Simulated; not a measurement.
**Zr5AlN6: competing structures**

These are results of DFT PBE, scalar-relativistic, plane waves, PAW, not measurements. All cells share a 420 eV cutoff and Γ-centred k meshes spaced at most about 0.3 Å⁻¹ (about 0.25 or finer for metals, 2π included). No spin polarisation.

The zero of energy is the elements' standard structures at the same level (N₂ as a molecule); no fitted shifts are applied.

Temperature and zero-point effects are left out. Only the structures computed here compete, so a lower one can exist.

Invented guesses were relaxed alike, and ends that match in structure were merged. ΔE counts from the first row. Coordination counts N atoms around Al and Zr (those within 1.25 times the shortest such distance or 1.15 times the sum of covalent radii, 1.27 where that leaves under three; a plus sign parts nearer from farther groups). The ends were matched against large subsets of the Crystallography Open Database and the Materials Project, so a missing match doesn't prove that a structure is unreported.

| # | reached from | type and space group | atoms | Å³/atom | coordination | ΔE (meV/atom) | gap on mesh (eV) | in databases |
| --- | --- | --- | --- | --- | --- | --- | --- | --- |
| 1 | Zr and Al ordered on rock salt sites | P4/mmm (No. 123) | 12 | 11.7 | Zr 6, Al 2+4 | 0 | 0.00 | no match |
| 2 | Zr/Al ordered on a cell of ZrN | P-6m2 (No. 187) | 12 | 11.7 | Zr 6, Al 6 | 102 | 0.00 | no match |
| 3 | Zr/Al ordered on a cell of ZrN | P-62m (No. 189) | 12 | 11.7 | Zr 6, Al 6 | 128 | 0.00 | no match |

The lowest: Space group P4/mmm (No. 123), tetragonal, a = 3.213 Å, c = 13.570 Å. Around Zr on a site of symmetry 4mm lie 6 N at 2.21–2.31 Å, 4 Al at 3.17 Å and 8 Zr at 3.19–3.21 Å; around Zr on a second site of symmetry 4mm lie 6 N at 2.27–2.43 Å and 12 Zr at 3.19–3.26 Å; around Zr on a site of symmetry 4/mmm lie 6 N at 2.26–2.27 Å and 12 Zr at 3.21–3.26 Å; around Al lie 2 N at 2.02 Å, 4 N at 2.27 Å and 8 Zr at 3.17 Å; N on a site of symmetry 4mm has 6 Zr at 2.26–2.31 Å; 3 more sites not described. Its energy over the elements is −1.55 eV/atom. Whether it is stable depends on the other phases of the system, which aren't compared here. An observed structure of this formula, if there is one, may be missing.

```
Zr Al N
1.0
     3.21291    0.00000    0.00000
     0.00000    3.21291    0.00000
     0.00000    0.00000   13.57040
Zr Al N
5 1 6
Direct
  0.00000 0.00000 0.66302
  0.50000 0.50000 0.82773
  0.00000 0.00000 0.00000
  0.50000 0.50000 0.17227
  0.00000 0.00000 0.33698
  0.50000 0.50000 0.50000
  0.00000 0.00000 0.83314
  0.50000 0.50000 0.00000
  0.00000 0.00000 0.16686
  0.50000 0.50000 0.35142
  0.00000 0.00000 0.50000
  0.50000 0.50000 0.64858
```

The second: Space group P-6m2 (No. 187), hexagonal, a = 3.146 Å, c = 16.373 Å. Zr on a site of symmetry -6m2 has 6 N at 2.29 Å and 12 Zr at 3.15–3.32 Å; Zr on a site of symmetry 3m is surrounded by 6 N at 2.27–2.31 Å, 9 Zr at 3.15–3.28 Å and 3 Al at 3.23 Å; Al is surrounded by 6 N at 2.20 Å, 6 Al at 3.15 Å and 6 Zr at 3.23 Å; around N on its first site lie 6 Zr at 2.29 Å; 3 more sites not described. Counting N atoms around Al and Zr, the first has Zr 6, Al 2+4 and the second has Zr 6, Al 6. Cells relaxed within their symmetry can be saddle points. Some types were kept out of the candidates beforehand, so the set may lack a known form.
